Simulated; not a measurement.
Crystal: TiAs.

```xyz
2
Lattice="3.1946 0.0000 0.0000 0.0000 3.1946 0.0000 0.0000 0.0000 3.1946" Properties=species:S:1:pos:R:3 pbc="T T T"
Ti    1.5973    1.5973    1.5973
As    0.0000    0.0000    0.0000
```

The cell was built by a generator and needn't be a form met in nature.

```yaml
Program: an electronic-structure code
Task: relaxation of cell and atoms
Functional: PBE0
Potentials_or_basis: built-in PAW
Cutoff: "420 eV (not typed: the program's choice for these potentials)"
k_mesh: 4 × 4 × 4
Occupations: fermi-dirac, width 0.05 eV
Spin: no spin polarisation
```

At the start: volume 16.30 Å³/atom.

Task: How do energy, volume and symmetry change on relaxing?

Result: It ends after 5 steps and the volume is 15.87 Å³/atom (-2.6 %); space group Pm-3m (No. 221, to 0.05 Å).

The path:
| step | energy change (eV) | largest force (eV/Å) | volume (Å³) |
| --- | --- | --- | --- |
| 1 | 0.0000 | 0.0000 | 32.60 |
| 2 | -0.0024 | 0.0000 | 31.02 |
| 3 | -0.0098 | 0.0000 | 31.78 |
| 4 | -0.0098 | 0.0000 | 31.75 |
| 5 | -0.0096 | 0.0000 | 31.75 |

Final structure:
```xyz
2
Lattice="3.1665 0.0000 0.0000 0.0000 3.1665 0.0000 0.0000 0.0000 3.1665" Properties=species:S:1:pos:R:3 pbc="T T T"
Ti    1.5833    1.5833    1.5833
As    0.0000    0.0000    0.0000
```

Caveat: the k mesh is coarse (spacing up to 0.49 Å⁻¹), so the values aren't converged, least of all with exact exchange; the plane-wave basis is chosen anew once the cell has moved, so the energies of steps on either side of that aren't comparable; the PAW data sets come from PBE, with cores solved anew for the run's functional, which leaves a small shift of forces and pressure.

A run of the PBE0 cell relaxation behind this (2 atoms in its input) took 85 s (wall time) on 2 threads of Intel Xeon at 2.7 GHz, with a peak memory of 0.75 GiB. Launch command: `dft run input.yaml --threads 2 --pin off --max-ram 5632MiB --backend cpu --events-out ev --progress --plain --runs-dir out`. The host was shared with other jobs. The program was a development build.
